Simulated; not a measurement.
**LaI2 (MoSi2 type): zero-pressure volume and bulk modulus with rPW86-PBE + rVV10**

An exercise on one series of results from a longer session: the logs are not shown, and one member is left open.

Method: DFT rPW86-PBE + rVV10, scalar-relativistic, plane waves, PAW.

2 further runs of the same task are left out: 1 that didn't finish, 1 set aside as unsound or not needed.

## Starting point

It takes space group I4/mmm (No. 139, tetragonal). The conventional cell has a = 3.915 Å, b = 3.915 Å, c = 14.023 Å, α = 90.00°, β = 90.00°, γ = 90.00°. La (site symmetry 4/mmm) has 8 I at 3.35 Å as nearest neighbours. Around I (site symmetry 4mm) lie 4 La at 3.35 Å.

Structure file:

```
CELL_PARAMETERS angstrom
-1.95732 1.95732 7.01127
1.95732 -1.95732 7.01127
1.95732 1.95732 -7.01127
ATOMIC_POSITIONS crystal
La 0.00000 0.00000 0.00000
I 0.36551 0.36551 0.00000
I 0.63449 0.63449 0.00000
```

At PBE, an earlier run found 1.32 GPa for this cell of 35.815 Å³/atom (8×8×8 mesh), a metal on this mesh.

Set-up of the first run:

Input file input.yaml:

```yaml
crystal:
  lattice:
    - [-1.9573229483, 1.9573229483, 7.0112651678]
    - [1.9573229483, -1.9573229483, 7.0112651678]
    - [1.9573229483, 1.9573229483, -7.0112651678]
  atoms:
    - { symbol: La, position: [0.0, 0.0, 0.0] }
    - { symbol: I, position: [0.3655108962, 0.3655108962, 0.0] }
    - { symbol: I, position: [0.6344891038, 0.6344891038, 0.0] }
basis:
  ecutwfc: 420
  ecutrho_ratio: 4
kpoints:
  mp_grid: { grid: [8, 8, 8] }
hamiltonian:
  xc: { exchange: rpw86, correlation: pbe }
  dispersion: rvv10
scf:
  occupations: { method: gaussian, width: 0.05 }
output:
  forces: true
  stress: true
  eigenvalues: true
relax:
  f_tol: 0.02
  max_steps: 40
  cell: { stress_tol: 0.2, fix: [volume] }
```

Started as:

```bash
> dft run input.yaml --threads 4 --pin off --max-ram 6144MiB --backend cpu --events-out ev --progress --plain --runs-dir out
```

Among the steps run: At the given cell; Stepping to 35.971 Å³/atom; Stepping to 36.609 Å³/atom; Volume × 0.98 of the new zero; Volume × 1.02 of the new zero; Volume × 0.96 of the new zero; Volume × 1.04 of the new zero.

One table of the session follows, with a row left open; its other results are not shown here.

It belongs to the step «Energy and pressure against volume». 

| volume (Å³/atom) | energy (meV/atom) | pressure (GPa) |
| --- | --- | --- |
| 35.145 | 5.45 | 1.22 |
| 35.877 | 1.39 | 0.60 |
| 36.609 | 0.00 | 0.03 |
| 37.341 | ? | ? |
| 38.073 | 3.55 | -0.77 |

**Question.** Estimate the row for volume (Å³/atom) = 37.341.

Worked estimate for «energy (meV/atom)». A straight line through the neighbours (36.609, 0.00) and (38.073, 3.55) gives 0.00 + (3.55 − 0.00) × (37.341 − 36.609) / (38.073 − 36.609) = 1.77; a parabola fitted to 3 rows on both sides gives 0.72.

**Answer.** energy (meV/atom): 0.85; pressure (GPa): -0.41. In «energy (meV/atom)» the line misses by +0.92 and the parabola by -0.13.

Cost: 8 of the runs behind this (inputs of 3 atoms) took 11 to 34 s of wall time each (median 12 s), on 4 threads of Arm Neoverse V2. For example: PBE fixed-volume relaxation, 34 s. The hosts were shared, so the times are rough. The program was a development build.
